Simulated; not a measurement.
## As, fcc: geometry optimisation

Level of theory: DFT, revPBE, plane waves (420 eV) with PAW, scalar-relativistic. (PAW data from PBE, frozen cores regenerated.)

k-point mesh 13×13×13, Fermi-Dirac smearing 0.1 eV, no spin polarisation. Cell and atoms relax.

Starting structure:

```yaml
crystal:
  lattice:
    - [0.0, 2.0916114635, 2.0916114635]
    - [2.0916114635, 0.0, 2.0916114635]
    - [2.0916114635, 2.0916114635, 0.0]
  atoms:
    - { symbol: As, position: [0.0, 0.0, 0.0] }
hamiltonian:
  xc: revpbe
  pseudopotentials:
    kind: paw
    paw:
      As: "pseudopotentials/As.paw"
basis:
  ecutwfc: 420
  fft_grid_basis: typed
kpoints:
  mp_grid: { grid: [13, 13, 13], shift: [0, 0, 0] }
magnetization:
  spin_polarized: false
scf:
  occupations: { method: fermi_dirac, width: 0.1 }
relax:
  max_steps: 60
  f_tol: 0.01
  cell: {}
```

Task: The pressure at the start is 6.1 GPa. By how much does the volume change?

Result: From 18.30 to 19.63 Å³ per atom, 7.3 %. The final cell has a = 4.282 Å.

Task: How much energy does the relaxation gain?

Result: 23.9 meV per atom.

Cost: the revPBE relaxation behind this took 3.2 s on 2 threads (processor not recorded). The program was a development build.
